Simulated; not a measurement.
## Cd₂SeS polymorphs, one row open

Theory: DFT PBE, scalar-relativistic, plane waves, PAW. Settings: cutoff 420 eV, Γ-centred meshes spaced at most about 0.3 Å⁻¹, and about 0.25 Å⁻¹ or finer for metals (2π included), Gaussian smearing. No spin polarisation.

Temperature and zero-point effects are left out. Rows are sorted by volume; energies count from the lowest form computed. Coordination counts S or Se atoms around Cd (for each partner element, those within 1.25 times its shortest distance or 1.15 times the sum of covalent radii, where it is the nearest in units of that sum or under 1.3; a plus sign parts groups by distance over the sum of covalent radii; a slash parts the counts of unlike sites). The table shows 5 of 6 forms computed.

```csv
row,form,source,atoms,coordination,V (Å³/atom),gap on mesh (eV),ΔE (meV/atom)
1,P4/mmm,invented,4,Cd 2+4,23.7,0,520
2,C2/m,invented,4,Cd 3+2,25.0,0,592
3,P-4m2,invented,4,Cd 4,27.8,0.71,0
4,P3m1,Materials Project,4,Cd 4,27.8,0.68,1
5,R3m,invented,4,Cd 3/3+1,33.7,1.25,?
```

The cell of row 5:

```yaml
crystal:
  lattice:
    - [2.16450, 1.24967, 8.30615]
    - [-2.16450, 1.24967, 8.30615]
    - [0.00000, -2.49935, 8.30615]
  atoms:
    - { symbol: Cd, position: [0.89338, 0.89338, 0.89338] }
    - { symbol: Cd, position: [0.66124, 0.66124, 0.66124] }
    - { symbol: Se, position: [0.53484, 0.53484, 0.53484] }
    - { symbol: S, position: [0.34515, 0.34515, 0.34515] }
```

Question: Estimate the missing energy, and say where the row ranks.

Answer: 217 meV/atom, which puts it above row 4 and below row 1. Counting S or Se atoms around Cd, row 5 has Cd 3/3+1 and the lowest form (row 3) has Cd 4. Shaken at random and relaxed again, this cell came back.

The lowest form is an invented cell; the lowest one relaxed from a database has Se and S ordered on wurtzite sites, space group P3m1 (No. 156) and lies 1 meV/atom higher.

No dispersion correction is applied, so the spacing and binding between layers, chains or molecules are poorly described (R3m), and this can change margins and order among such cells. Kohn–Sham gaps at this level usually fall short of measured ones. The zero gap of P4/mmm may come from the functional, which often closes small gaps. Cells without such a test can be saddle points. Some candidate types were left out of the draw beforehand, so a known form may be missing.
